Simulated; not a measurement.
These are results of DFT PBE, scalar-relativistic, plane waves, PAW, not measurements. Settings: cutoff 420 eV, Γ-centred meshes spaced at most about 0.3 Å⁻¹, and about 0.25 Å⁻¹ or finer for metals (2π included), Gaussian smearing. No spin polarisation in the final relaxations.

Temperature and zero-point effects are left out.

Two forms of TaW₂ were relaxed alike.

A.

```cif
data_structure
_symmetry_space_group_name_H-M 'Fmmm'
_symmetry_Int_Tables_number 69
_cell_length_a 3.2150
_cell_length_b 4.5782
_cell_length_c 13.6204
_cell_angle_alpha 90.000
_cell_angle_beta 90.000
_cell_angle_gamma 90.000
_cell_volume 200.48
loop_
_atom_site_label
_atom_site_type_symbol
_atom_site_symmetry_multiplicity
_atom_site_Wyckoff_symbol
_atom_site_fract_x
_atom_site_fract_y
_atom_site_fract_z
_atom_site_occupancy
Ta1 Ta 4 a 0.00000 0.00000 0.00000 1
W1 W 8 i 0.50000 0.00000 0.16910 1
```

B.

```cif
data_structure
_symmetry_space_group_name_H-M 'I4/mmm'
_symmetry_Int_Tables_number 139
_cell_length_a 3.2151
_cell_length_b 3.2151
_cell_length_c 9.7044
_cell_angle_alpha 90.000
_cell_angle_beta 90.000
_cell_angle_gamma 90.000
_cell_volume 100.31
loop_
_atom_site_label
_atom_site_type_symbol
_atom_site_symmetry_multiplicity
_atom_site_Wyckoff_symbol
_atom_site_fract_x
_atom_site_fract_y
_atom_site_fract_z
_atom_site_occupancy
Ta1 Ta 2 a 0.00000 0.00000 0.00000 1
W1 W 4 e 0.50000 0.50000 0.17048 1
```

Problem. Which would you expect to be lower, and how large is the difference?

Solution. B is lower, by 45 meV/atom. A has Ta and W ordered on bcc sites, space group Fmmm (No. 69), 16.7 Å³/atom and no gap on its mesh; B has the MoSi2 (C11b) type, space group I4/mmm (No. 139), 16.7 Å³/atom and no gap. Counting all near atoms (those within 1.25 times the shortest distance at each site; a plus sign parts nearer from farther groups), A and B both have Ta 8+6, W 8+6. Both come from invented guesses.

Spin–orbit coupling, which can matter for Ta and W, is left out. Cells relaxed within their symmetry can be saddle points.

Run times: of two of the runs behind this (PBE cell relaxation; inputs of 3 atoms), the shorter took 5.5 min of wall time and the longer 18 min, on one thread of Arm Neoverse V2. Launch command: `dft run input.yaml --threads 1 --pin off --max-ram 2560MiB --backend cpu --events-out ev --progress --plain --runs-dir out`. The hosts were shared, so the times are rough. The program was a development build.
